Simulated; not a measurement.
Computed with DFT PBE, scalar-relativistic, plane waves, PAW. Settings: cutoff 420 eV, Γ-centred meshes spaced at most about 0.3 Å⁻¹, and about 0.25 Å⁻¹ or finer for metals (2π included), Gaussian smearing. No spin polarisation.

These are static total energies at zero pressure.

Question: Which of these relaxed structures of Sn3C2 is the lowest in energy?
1. Space group P-4m2 (No. 115), tetragonal, a = 3.334 Å, c = 8.004 Å. Around Sn on a site of symmetry -4m2 lie 4 C at 3.26 Å and 8 Sn at 3.26–3.33 Å; around Sn on a site of symmetry 2mm lie 5 C at 2.36–2.41 Å and 10 Sn at 3.26–3.37 Å; C has 5 Sn at 2.36–2.41 Å and 2 Sn at 3.26 Å.
2. Space group R-3m (No. 166), trigonal, a = 3.514 Å, c = 24.272 Å. Sn on a site of symmetry -3m has 6 C at 2.56 Å; around Sn on a site of symmetry 3m lie 3 C at 2.33 Å; C is surrounded by 3 Sn at 2.33 Å and 3 Sn at 2.56 Å.

Answer: 2. The other, cell 1, lies 198 meV/atom higher. Forms: cell 2 anti-tetradymite type, R-3m; cell 1 P-4m2. Counting C atoms around Sn (those within 1.25 times the shortest such distance or 1.15 times the sum of covalent radii, 1.27 where that leaves under three; the shortest distance is added where it exceeds 1.18 times the sum of covalent radii; a slash parts the counts of unlike sites): cell 2 has Sn 3/6 from 2.6 Å; cell 1 has Sn 4 from 3.3 Å/5. Both come from invented guesses. The lowest form computed isn't among them: it has space group P6/mmm (No. 191), 21.0 Å³/atom and lies 260 meV/atom below the best shown. Even the lowest of the cells shown lies +1.03 eV/atom against the elements.

Cells relaxed within their symmetry can be saddle points. Some candidate types were left out of the draw beforehand, so a known form may be missing.
